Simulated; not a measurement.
## Strain and the gap of ZrO₂ (fluorite)

ZrO₂ built on the fluorite prototype, relaxed with r2SCAN. The symmetry is Fm-3m (No. 225, cubic); conventional cell a = 5.089 Å, 10.99 Å³ an atom. Zr is surrounded by 8 O at 2.20 Å; O is surrounded by 4 Zr at 2.20 Å.

The axes x, y and z are those of this cell:
```
CELL_PARAMETERS angstrom
0.00000 2.54471 2.54471
2.54471 0.00000 2.54471
2.54471 2.54471 0.00000
ATOMIC_POSITIONS crystal
Zr 0.00000 0.00000 0.00000
O 0.25000 0.25000 0.25000
O 0.75000 0.75000 0.75000
```

Unstrained: The PBE gap is indirect, 3.361 eV (X to Γ), below the direct gap of 3.803 eV at X. r2SCAN gives an indirect gap of 3.887 eV, from X to Γ; the least direct gap is 4.289 eV at X. The HSE06 gap is indirect, 4.980 eV (X to Γ), below the direct gap of 5.375 eV at X. Meshes: PBE 8×8×8, r2SCAN 8×8×8, HSE06 6×6×6. Strains are changes of length per length, and xy shears are angles. After each strain the atoms were relaxed again with r2SCAN within the symmetry that the strain leaves, so tilts or polar shifts that break it weren't tested; points keep the names that they have in the unstrained zone. The values are computed, spin-unpolarised, and not measurements.

Changes of the least gap in eV (an overlap counts as a negative gap):
```csv
strain,volume change (%),space group,PBE,r2SCAN,HSE06,"energy rise, r2SCAN (meV/atom)"
uniaxial +2.5 % along [111],+2.5,R-3m,-0.065,-0.075,-0.078,7.1
uniaxial -2.0 % along x,-2.0,I4/mmm,-0.195,-0.193,-0.194,7.9
"xy shear, engineering strain (angle) -2.5 %",0.0,Immm,-0.001,-0.002,-0.002,1.5
isotropic -5.0 % on every length,-14.3,Fm-3m,+0.401,+0.453,+0.470,232.8
uniaxial -1.0 % along z,-1.0,I4/mmm,-0.093,-0.093,-0.092,2.0
```

Uniaxial +2.5 % along [111], other directions held. HSE06: the gap goes from 4.980 to 4.902 eV (-0.078 eV). Stress change with r2SCAN, compression positive: xx -5.94, yy -5.94, zz -5.94, xy -1.03, xz -1.03, yz -1.03 GPa.

Uniaxial -2.0 % along x, other directions held. HSE06: the gap goes from 4.980 to 4.786 eV (-0.194 eV); the X points, equivalent before, split by 223 meV, and the valence top lies at those like (0, 1/2, 1/2). Stress change with r2SCAN, compression positive: xx +11.79, yy +2.25, zz +2.25 GPa.

Xy shear, engineering strain (angle) -2.5 %. HSE06: the gap goes from 4.980 to 4.978 eV (-0.002 eV). Stress change with r2SCAN, compression positive: xx +0.11, yy +0.11, zz +0.07, xy +1.76 GPa.

Isotropic -5.0 % on every length. HSE06: the gap goes from 4.980 to 5.450 eV (+0.470 eV). Stress change with r2SCAN, compression positive: xx +54.34, yy +54.34, zz +54.34 GPa. For HSE06, dE_g/d ln V = -3.1 eV over this step.

Uniaxial -1.0 % along z, other directions held. HSE06: the gap goes from 4.980 to 4.888 eV (-0.092 eV); the X points, equivalent before, split by 109 meV, and the valence top lies at those like (1/2, 1/2, 0). Stress change with r2SCAN, compression positive: xx +1.08, yy +1.08, zz +5.77 GPa.

The meshes of the hybrids are coarse, so their gaps aren't converged to the digits shown.

Wall-clock times with 3 atoms in the input: PBE single point (6 runs), 0.62 to 1.3 s each; r2SCAN single point (6 runs), 1.4 to 2.8 s each; HSE06 single point (6 runs), 30 to 45 s each. They ran on 2 threads of Intel Xeon 6975P-C (Granite Rapids). Launch command: `dft run input.yaml --threads 2 --pin off --max-ram 2211MiB --backend cpu --events-out ev --progress --plain --runs-dir out`. This isn't a like-for-like benchmark. The hosts were shared, so the times are rough. The program was a development build.
